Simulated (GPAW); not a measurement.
# CuO (P-6m2) in GPAW: further runs

The runs below take CuO through relaxation of cell and atoms, with BLYP+D3, LDA, PBEint.

Program: GPAW 26.7.0. These are calculated values, not measurements. Logs are shortened: lines on timing, memory, paths and dates and some standing lists are left out, and cuts for length are marked. The log counts tension as positive stress, the text compression.

**1. Starting point**

It takes space group P-6m2 (No. 187, hexagonal). The conventional cell has a = 2.836 Å, b = 2.836 Å, c = 2.768 Å, α = 90.00°, β = 90.00°, γ = 120.00°. Cu (site symmetry -6m2) has 6 O at 2.14 Å as nearest neighbours. O (site symmetry -6m2) has 6 Cu at 2.14 Å as nearest neighbours.

Measurements of this composition are mostly on another form, of space group No. 15.

**2. Relaxation of cell and atoms, BLYP+D3, target pressure 1 GPa, at which the enthalpy is minimised**

The input, run.py:

```python
from ase.calculators.mixing import SumCalculator
from ase.filters import FrechetCellFilter
from ase.io import read, write
from ase.optimize import BFGS
from ase.units import GPa
from dftd3.ase import DFTD3
from gpaw import GPAW, PW, setup_paths

setup_paths.insert(0, '.')

atoms = read('CuO.xyz')

calc = GPAW(mode=PW(800),
            xc='BLYP',
            kpts={'size': (8, 8, 7), 'gamma': True},
            occupations={'name': 'fermi-dirac', 'width': 0.05},
            nbands=19,
            convergence={'density': 1e-05, 'energy': 1e-05},
            eigensolver='davidson',
            maxiter=150,
            txt='gpaw.txt')
atoms.calc = SumCalculator([calc, DFTD3(method='blyp', damping='d3zero')])
opt = BFGS(FrechetCellFilter(atoms, scalar_pressure=1 * GPa), trajectory='relax.traj', logfile='-')
done = opt.run(fmax=0.05, steps=100)
calc.write('gs.gpw')
write('result.traj', atoms)
print('Converged:', done)
print('Cell:', atoms.cell.cellpar().round(4))
print('Volume:', round(atoms.get_volume(), 4))
print(atoms.get_scaled_positions().round(5))
```

The input, CuO.xyz:

```xyz
2
Lattice="2.8363251093 0.0000000000 0.0000000000 -1.4181625547 2.4563295981 0.0000000000 0.0000000000 0.0000000000 2.7681127800" Properties=species:S:1:pos:R:3 pbc="T T T"
Cu     0.0000000000      0.0000000000      0.0000000000
O      1.4181625548      0.8187765326      1.3840563900
```

Potentials or basis: PAW data sets generated in the run's folder for this functional, pw.

On the command line:

```console
> gpaw-setup -f BLYP Cu O
> OMP_NUM_THREADS=1 python run.py
```

gpaw.txt:

```text
__  _  _
 | _ |_)|_||  |
 |__||  | ||/\| - 26.7.0

Input parameters:
  mode=PW(ecut=800.0),
  convergence={'density': 1e-05, 'energy': 1e-05},
  eigensolver=Davidson(niter=2),
  kpts=MonkhorstPack(size=(8, 8, 7), gamma=True),
  maxiter=150,
  nbands=19,
  occupations=Occupations(name='fermi-dirac', width=0.05),
  xc=XC(name='BLYP')

Diagonalizing LCAO Hamiltonian
Converting LCAO to pw mode

           O

       Cu

Atoms  # Å, Bohr magnetons
|   | symbol |        x |        y |        z |    initial magnetic moments |
|---|--------|----------|----------|----------|-----------------------------|
| 0 |     Cu | 0.000000 | 0.000000 | 0.000000 | ( 0.0000,  0.0000,  0.0000) |
| 1 |      O | 1.418163 | 0.818777 | 1.384056 | ( 0.0000,  0.0000,  0.0000) |

Unit cell  # Å
| periodic |         x |        y |        z |  lengths |     angles |
|----------|-----------|----------|----------|----------|------------|
|      yes |  2.836325 | 0.000000 | 0.000000 | 2.836325 |  90.000000 |
|      yes | -1.418163 | 2.456330 | 0.000000 | 2.836325 |  90.000000 |
|      yes |  0.000000 | 0.000000 | 2.768113 | 2.768113 | 120.000000 |

Number of symmetries: 12
Symmetry operations  # r_c * U_cc + t_c -> r_c
|    | kind |            matrix            |
|----|------|------------------------------|
|  0 |  σ   |  1, 1, 0,  0,-1, 0,  0, 0, 1 |
|  1 |  C2  |  1, 1, 0,  0,-1, 0,  0, 0,-1 |
|  2 |  E   |  1, 0, 0,  0, 1, 0,  0, 0, 1 |
|  3 |  σ   |  1, 0, 0,  0, 1, 0,  0, 0,-1 |
|  4 |  C3  |  0, 1, 0, -1,-1, 0,  0, 0, 1 |
|  5 |  S3  |  0, 1, 0, -1,-1, 0,  0, 0,-1 |
|  6 |  σ   |  0,-1, 0, -1, 0, 0,  0, 0, 1 |
|  7 |  C2  |  0,-1, 0, -1, 0, 0,  0, 0,-1 |
|  8 |  σ   | -1, 0, 0,  1, 1, 0,  0, 0, 1 |
|  9 |  C2  | -1, 0, 0,  1, 1, 0,  0, 0,-1 |
| 10 |  C3  | -1,-1, 0,  1, 0, 0,  0, 0, 1 |
| 11 |  S3  | -1,-1, 0,  1, 0, 0,  0, 0,-1 |
[... 123 lines left out ...]
xc functional:
  name: BLYP with 2 nearest neighbor stencil

convergence criteria:
- Maximum integral of absolute [dens]ity change: 1e-05 electrons / valence electron
- Maximum [total energy] change in last 3 cyles: 1e-05 eV / valence electron
- Maximum integral of absolute [eigenst]ate change: 4e-08 eV^2 / valence electron
maximum number of iterations: 150

SCF iterations
|iter     | |      energy | eigst |  dens |
|---------|-|-------------|-------|-------|
|iter:   1| |  -11.455616 | -0.07 |       |
|iter:   2| |  -10.216015 | -1.88 | -0.89 |
|iter:   3| |   -8.510454 | -1.19 | -0.97 |
|iter:   4| |   -8.429642 | -2.66 | -1.51 |
|iter:   5| |   -8.416083 | -3.03 | -1.74 |
|iter:   6| |   -8.406205 | -3.55 | -2.10 |
|iter:   7| |   -8.405747 | -4.54 | -2.57 |
|iter:   8| |   -8.405752 | -5.70 | -3.19 |
|iter:   9| |   -8.405745c| -6.61 | -3.56 |
|iter:  10| |   -8.405745c| -8.17c| -4.78 |
|iter:  11| |   -8.405745c| -8.94c| -4.98 |
|iter:  12| |   -8.405745c| -9.78c| -5.39c|

Converged in 12 steps
Energy contributions relative to reference atoms: (reference = -47074.240493)

Energy contributions:
  Kinetic:           6.843859
  Coulomb:          -8.177866
  Zero:              0.220927
  External:          0.000000
  Xc:               -7.278822
  Entropy:          -0.027685
  Spinorbit:         0.000000
  ----------------------------
  Free energy:      -8.419587
  Extrapolated:     -8.405745
[... 27 lines left out ...]
No gap
No difference between direct/indirect transitions

Stress tensor  # eV/Ang^3
|         x |         y |         z |
|-----------|-----------|-----------|
| -0.066774 | -0.000000 |  0.000000 |
| -0.000000 | -0.066774 |  0.000000 |
|  0.000000 |  0.000000 | -0.002882 |

Forces  # eV/Ang
|        x |        y |       z |
|----------|----------|---------|
|  0.00000 | -0.00000 | 0.00000 |  # Cu   0
| -0.00000 | -0.00000 | 0.00000 |  # O    1

Interpolating wave functions to new cell

           O

       Cu

Atoms  # Å, Bohr magnetons
|   | symbol |        x |        y |         z |    initial magnetic moments |
|---|--------|----------|----------|-----------|-----------------------------|
| 0 |     Cu | 0.000000 | 0.000000 | -0.000000 | ( 0.0000,  0.0000,  0.0000) |
| 1 |      O | 1.418768 | 0.819126 |  1.377853 | ( 0.0000,  0.0000,  0.0000) |

Unit cell  # Å
| periodic |         x |         y |         z |  lengths |     angles |
|----------|-----------|-----------|-----------|----------|------------|
|      yes |  2.837537 |  0.000000 | -0.000000 | 2.837537 |  90.000000 |
|      yes | -1.418768 |  2.457379 | -0.000000 | 2.837537 |  90.000000 |
|      yes | -0.000000 | -0.000000 |  2.755707 | 2.755707 | 120.000000 |

Number of symmetries: 12
Symmetry operations  # r_c * U_cc + t_c -> r_c
|    | kind |            matrix            |
|----|------|------------------------------|
|  0 |  σ   |  1, 1, 0,  0,-1, 0,  0, 0, 1 |
|  1 |  C2  |  1, 1, 0,  0,-1, 0,  0, 0,-1 |
|  2 |  E   |  1, 0, 0,  0, 1, 0,  0, 0, 1 |
|  3 |  σ   |  1, 0, 0,  0, 1, 0,  0, 0,-1 |
|  4 |  C3  |  0, 1, 0, -1,-1, 0,  0, 0, 1 |
|  5 |  S3  |  0, 1, 0, -1,-1, 0,  0, 0,-1 |
|  6 |  σ   |  0,-1, 0, -1, 0, 0,  0, 0, 1 |
|  7 |  C2  |  0,-1, 0, -1, 0, 0,  0, 0,-1 |
|  8 |  σ   | -1, 0, 0,  1, 1, 0,  0, 0, 1 |
|  9 |  C2  | -1, 0, 0,  1, 1, 0,  0, 0,-1 |
| 10 |  C3  | -1,-1, 0,  1, 0, 0,  0, 0, 1 |
| 11 |  S3  | -1,-1, 0,  1, 0, 0,  0, 0,-1 |
[... 186 lines left out ...]
No gap
No difference between direct/indirect transitions

Stress tensor  # eV/Ang^3
|         x |         y |         z |
|-----------|-----------|-----------|
| -0.069265 | -0.000000 |  0.000000 |
| -0.000000 | -0.069265 |  0.000000 |
|  0.000000 |  0.000000 | -0.013163 |

Forces  # eV/Ang
|       x |        y |       z |
|---------|----------|---------|
| 0.00000 | -0.00000 | 0.00000 |  # Cu   0
| 0.00000 | -0.00000 | 0.00000 |  # O    1

Interpolating wave functions to new cell

           O

       Cu

Atoms  # Å, Bohr magnetons
|   | symbol |        x |        y |        z |    initial magnetic moments |
|---|--------|----------|----------|----------|-----------------------------|
| 0 |     Cu | 0.000000 | 0.000000 | 0.000000 | ( 0.0000,  0.0000,  0.0000) |
| 1 |      O | 1.424500 | 0.822436 | 1.342130 | ( 0.0000,  0.0000,  0.0000) |

Unit cell  # Å
| periodic |         x |         y |         z |  lengths |     angles |
|----------|-----------|-----------|-----------|----------|------------|
|      yes |  2.849000 |  0.000000 | -0.000000 | 2.849000 |  90.000000 |
|      yes | -1.424500 |  2.467307 | -0.000000 | 2.849000 |  90.000000 |
|      yes | -0.000000 | -0.000000 |  2.684260 | 2.684260 | 120.000000 |
[... 205 lines left out ...]
No gap
No difference between direct/indirect transitions

Stress tensor  # eV/Ang^3
|         x |         y |         z |
|-----------|-----------|-----------|
| -0.081210 | -0.000000 |  0.000000 |
| -0.000000 | -0.081210 |  0.000000 |
|  0.000000 |  0.000000 | -0.074658 |

Forces  # eV/Ang
|       x |       y |       z |
|---------|---------|---------|
| 0.00000 | 0.00000 | 0.00000 |  # Cu   0
| 0.00000 | 0.00000 | 0.00000 |  # O    1

Interpolating wave functions to new cell

           O

       Cu

Atoms  # Å, Bohr magnetons
|   | symbol |        x |        y |        z |    initial magnetic moments |
|---|--------|----------|----------|----------|-----------------------------|
| 0 |     Cu | 0.000000 | 0.000000 | 0.000000 | ( 0.0000,  0.0000,  0.0000) |
| 1 |      O | 1.426613 | 0.823656 | 1.341285 | ( 0.0000,  0.0000,  0.0000) |

Unit cell  # Å
| periodic |         x |         y |         z |  lengths |     angles |
|----------|-----------|-----------|-----------|----------|------------|
|      yes |  2.853226 |  0.000000 | -0.000000 | 2.853226 |  90.000000 |
|      yes | -1.426613 |  2.470967 | -0.000000 | 2.853226 |  90.000000 |
|      yes | -0.000000 | -0.000000 |  2.682569 | 2.682569 | 120.000000 |
[... 203 lines left out ...]
No gap
No difference between direct/indirect transitions

Stress tensor  # eV/Ang^3
|         x |         y |         z |
|-----------|-----------|-----------|
| -0.077799 | -0.000000 |  0.000000 |
| -0.000000 | -0.077799 |  0.000000 |
|  0.000000 |  0.000000 | -0.073712 |

Forces  # eV/Ang
|       x |        y |       z |
|---------|----------|---------|
| 0.00000 | -0.00000 | 0.00000 |  # Cu   0
| 0.00000 |  0.00000 | 0.00000 |  # O    1

Interpolating wave functions to new cell

           O

       Cu

Atoms  # Å, Bohr magnetons
|   | symbol |        x |        y |        z |    initial magnetic moments |
|---|--------|----------|----------|----------|-----------------------------|
| 0 |     Cu | 0.000000 | 0.000000 | 0.000000 | ( 0.0000,  0.0000,  0.0000) |
| 1 |      O | 1.438290 | 0.830397 | 1.336956 | ( 0.0000,  0.0000,  0.0000) |

Unit cell  # Å
| periodic |         x |         y |         z |  lengths |     angles |
|----------|-----------|-----------|-----------|----------|------------|
|      yes |  2.876580 |  0.000000 | -0.000000 | 2.876580 |  90.000000 |
|      yes | -1.438290 |  2.491191 | -0.000000 | 2.876580 |  90.000000 |
|      yes | -0.000000 | -0.000000 |  2.673913 | 2.673913 | 120.000000 |
[... 204 lines left out ...]
No gap
No difference between direct/indirect transitions

Stress tensor  # eV/Ang^3
|         x |         y |         z |
|-----------|-----------|-----------|
| -0.059390 | -0.000000 |  0.000000 |
| -0.000000 | -0.059390 |  0.000000 |
|  0.000000 |  0.000000 | -0.068225 |

Forces  # eV/Ang
|       x |       y |       z |
|---------|---------|---------|
| 0.00000 | 0.00000 | 0.00000 |  # Cu   0
| 0.00000 | 0.00000 | 0.00000 |  # O    1

# Writing to gs.gpw (mode='')
```

It took 58 s on 1 thread of Arm Neoverse V1, shared host; peak memory 0.22 GiB.

Results:

- Free energy: -9.3861 eV
- Relaxed volume: 9.58 Å³/atom
- Relaxed cell: a = 2.877 Å, b = 2.877 Å, c = 2.674 Å, α = 90.00°, β = 90.00°, γ = 120.00°
- Space group after relaxing (to 0.05 Å): P-6m2 (No. 187)
- Energy change on relaxing (the enthalpy is what falls): -11.0 meV/atom
- Ionic steps: 5
- Pressure after relaxing: 1.0 GPa
- Band gap on the k mesh: none (metal or under the smearing width)
- Dispersion energy per atom: -0.478 eV

The path:
```tsv
step	energy change (eV)	largest force (eV/Å)	pressure (GPa)	volume (Å³)
1	0.0000	0.0000	-1.82	19.29
2	-0.0042	0.0000	-1.02	19.22
3	-0.0150	0.0000	3.50	18.87
4	-0.0165	0.0000	3.12	18.91
5	-0.0219	0.0000	1.05	19.16
```

Final structure:
```
CELL_PARAMETERS angstrom
2.87658 0.00000 0.00000
-1.43829 2.49119 0.00000
0.00000 0.00000 2.67391
ATOMIC_POSITIONS crystal
Cu 0.00000 0.00000 0.00000
O 0.66667 0.33333 0.50000
```

Caveat: with this Cu data set, volumes or pressures lay over 1.5 % or 2 GPa off other programs in two to four cells of ten; the real-space grid changes only in steps as the cell moves; an odd number of electrons without spin polarisation forces a metal; a magnetic or distorted state may lie lower; the run has no spin polarisation; semilocal functionals often make such compounds metallic where correlation or magnetic order opens a gap, which also shifts bond lengths; pairwise dispersion overbinds metals, which lowers pressure and volume. With open d or f shells a metallic result of BLYP can be an artefact of self-interaction; +U or a hybrid may open a gap.

**3. Relaxation of cell and atoms, LDA**

The input, run.py:

```python
from ase import Atoms
from ase.filters import FrechetCellFilter
from ase.io import write
from ase.optimize import BFGS
from gpaw import GPAW, PW

atoms = Atoms(['Cu', 'O'],
              cell=[[2.8363251093, 0.0, 0.0],
                    [-1.4181625547, 2.4563295981, 0.0],
                    [0.0, 0.0, 2.76811278]],
              scaled_positions=[[0.0, 0.0, 0.0],
                                [0.6666666667, 0.3333333333, 0.5]],
              pbc=True)

calc = GPAW(mode=PW(800),
            xc='LDA',
            kpts={'size': (8, 8, 7), 'gamma': True},
            occupations={'name': 'fermi-dirac', 'width': 0.05},
            nbands=19,
            convergence={'density': 1e-06, 'energy': 1e-06, 'eigenstates': 1e-10},
            maxiter=150,
            txt='gpaw.txt')
atoms.calc = calc
opt = BFGS(FrechetCellFilter(atoms), trajectory='relax.traj', logfile='-')
done = opt.run(fmax=0.01, steps=60)
calc.write('gs.gpw')
write('result.traj', atoms)
print('Converged:', done)
print('Cell:', atoms.cell.cellpar().round(4))
print('Volume:', round(atoms.get_volume(), 4))
print(atoms.get_scaled_positions().round(5))
```

Potentials or basis: the program's PAW data sets (release 1.2.1) made for this functional, pw.

On the command line:

```console
> OMP_NUM_THREADS=1 python run.py
```

Wall time 95 s (1 thread of Arm Neoverse V1, shared host); peak memory 0.18 GiB.

The run converged. Its results:

```yaml
Free_energy: -11.1943 eV
Relaxed_volume: 8.93 Å³/atom
Relaxed_cell: a = 2.802 Å, b = 2.802 Å, c = 2.627 Å, α = 90.00°, β = 90.00°, γ = 120.00°
Space_group_after_relaxing_to_0.05_Å: P-6m2 (No. 187)
Energy_gained_by_relaxing: 44.2 meV/atom
Ionic_steps: 7
Pressure_after_relaxing: -0.1 GPa
Band_gap_on_the_k_mesh: none (metal or under the smearing width)
```

Step by step:
| step | energy change (eV) | largest force (eV/Å) | pressure (GPa) | volume (Å³) |
| --- | --- | --- | --- | --- |
| 1 | 0.0000 | 0.0000 | -15.41 | 19.29 |
| 2 | -0.0360 | 0.0000 | -12.18 | 18.91 |
| 3 | -0.0837 | 0.0000 | 2.68 | 17.60 |
| 4 | -0.0858 | 0.0000 | 0.47 | 17.77 |
| 5 | -0.0864 | 0.0000 | 0.24 | 17.79 |
| 6 | -0.0884 | 0.0000 | -0.25 | 17.87 |
| 7 | -0.0884 | 0.0000 | -0.06 | 17.86 |

Final structure:
```yaml
crystal:
  lattice:
    - [2.80158, 0.00000, 0.00000]
    - [-1.40079, 2.42624, 0.00000]
    - [0.00000, 0.00000, 2.62711]
  atoms:
    - { symbol: Cu, position: [0.00000, 0.00000, 0.00000] }
    - { symbol: O, position: [0.66667, 0.33333, 0.50000] }
```

Levels at points of the mesh, in eV from the Fermi level:
```csv
k point,band 5,band 6,band 7,band 8,band 9,band 10,band 11,band 12,band 13,band 14
"(0.00, 0.00, 0.00)",-2.60,-1.90,-1.90,-0.11,-0.11,1.47,15.76,16.38,16.38,20.22
"(0.50, 0.50, 0.00)",-3.30,-2.02,-1.44,-1.34,0.36,6.30,9.28,15.85,17.71,18.90
```

Caveat: with this Cu data set, volumes or pressures lay over 1.5 % or 2 GPa off other programs in two to four cells of ten; the real-space grid changes only in steps as the cell moves; an odd number of electrons without spin polarisation forces a metal; a magnetic or distorted state may lie lower; the run has no spin polarisation; semilocal functionals often make such compounds metallic where correlation or magnetic order opens a gap, which also shifts bond lengths. With open d or f shells a metallic result of LDA can be an artefact of self-interaction; +U or a hybrid may open a gap.

(Part 1 of 2 ends here.)
